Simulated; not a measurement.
**Calculated with an electronic-structure code: ThPb3, relaxation**

Launch command:

```bash
dft run input.yaml --threads 2 --pin off --max-ram 3584MiB --backend cpu --events-out ev --progress --plain --runs-dir out
```

Input:

```yaml
crystal:
  lattice:
    - [4.90275617, -0.06122783, -0.06608554]
    - [-0.06122783, 4.77177255, -0.03761636]
    - [-0.06608554, -0.03761636, 4.79373015]
  atoms:
    - { symbol: Pb, position: [0.977714, 0.493192, 0.471716] }
    - { symbol: Pb, position: [0.435349, 0.981443, 0.505719] }
    - { symbol: Pb, position: [0.459281, 0.493826, 0.030688] }
    - { symbol: Th, position: [0.055917, 0.035971, 0.006288] }
kpoints:
  mp_grid: { grid: [4, 4, 4], shift: [0.0, 0.5, 0.5] }
magnetization:
  spin_polarized: false
scf:
  occupations: { method: fermi_dirac }
  lower_state_search: "off"
hamiltonian:
  pseudopotentials: { kind: paw }
  xc: r2scan
basis:
  ecutwfc: 500
  fft_grid_basis: typed
relax:
  max_steps: 60
  cell: { p_target: 0.0 }
output:
  forces: true
  stress: true
  eigenvalues: true
  bader: true
  populations: true
  elf: true
  write_potential: true
  volumetric_format: npy
  dos:
    e_range: [-12, 8]
    de: 0.05
    projected: { site_lists: { Pb: [Pb], Th: [Th] } }
  write_density: true
checkpoint:
  read: saved_state
```

Origin of the cell: a known structure type with other elements, at an estimated volume, so it need not be a known compound.

The smearing width isn't typed, so it takes its default of 0.1 eV.

The saved state is a converged single point of the same cell.

Steps («new basis» is an SCF on plane waves selected anew at the same cell):

```json
{"step": "1", "ΔF (meV/atom)": "0.0", "max force component (eV/Å)": "3.429", "P (GPa)": "9.54", "volume (Å³)": "112.10", "SCF iterations": "5", "step was": "accepted"}
{"step": "2", "ΔF (meV/atom)": "-253.3", "max force component (eV/Å)": "1.284", "P (GPa)": "1.91", "volume (Å³)": "116.48", "SCF iterations": "8", "step was": "accepted"}
{"step": "3", "ΔF (meV/atom)": "-322.1", "max force component (eV/Å)": "0.065", "P (GPa)": "0.95", "volume (Å³)": "115.68", "SCF iterations": "9", "step was": "accepted"}
{"step": "4", "ΔF (meV/atom)": "-325.7", "max force component (eV/Å)": "0.003", "P (GPa)": "-0.58", "volume (Å³)": "118.47", "SCF iterations": "7", "step was": "accepted"}
{"step": "5", "ΔF (meV/atom)": "-326.3", "max force component (eV/Å)": "0.002", "P (GPa)": "-0.26", "volume (Å³)": "117.90", "SCF iterations": "6", "step was": "accepted"}
{"step": "6", "ΔF (meV/atom)": "-326.4", "max force component (eV/Å)": "0.000", "P (GPa)": "0.00", "volume (Å³)": "117.40", "SCF iterations": "6", "step was": "accepted"}
{"step": "7", "ΔF (meV/atom)": "-326.6", "max force component (eV/Å)": "0.000", "P (GPa)": "0.00", "volume (Å³)": "117.40", "SCF iterations": "6", "step was": "new basis"}
```

Before:

Space group P1 (No. 1); the run's cell has a = 4.904 Å, b = 4.772 Å, c = 4.794 Å, α = 90.89°, β = 91.56°, γ = 91.44°. Shortest distances: Pb–Th 2.91 Å, Pb–Pb 3.19 Å.

The relaxed structure.

Space group Pmmm (No. 47); the run's cell has a = 4.755 Å, b = 4.963 Å, c = 4.975 Å, α = 90.00°, β = 90.01°, γ = 90.01°. Shortest distances: Pb–Th 3.44 Å, Pb–Pb 3.44 Å.

```xyz
4
Lattice="4.7550 -0.0018 -0.0017 0.0009 4.9633 -0.0001 0.0013 0.0000 4.9746" Properties=species:S:1:pos:R:3 pbc="T T T"
Pb    4.6708    2.4854    2.5035
Pb    2.2937    4.9679    2.5043
Pb    2.2927    2.4863    0.0171
Th   -0.0853    0.0055    0.0179
```

- Free energy lowered by: 326.6 meV/atom
- Volume change: 4.73 %
- Final pressure: 0.00 GPa
- Relaxation steps listed: 7
- Formation energy (elements under the same functional, gases as molecules, uncorrected): -0.309 eV/atom

Caveats: no spin-orbit coupling, though heavy elements are present; the k mesh is coarse if the cell is a metal.

It ran for 2.9 min on 2 threads of Arm Neoverse V1, with other jobs on the host, peak memory 0.64 GiB, from a saved density.
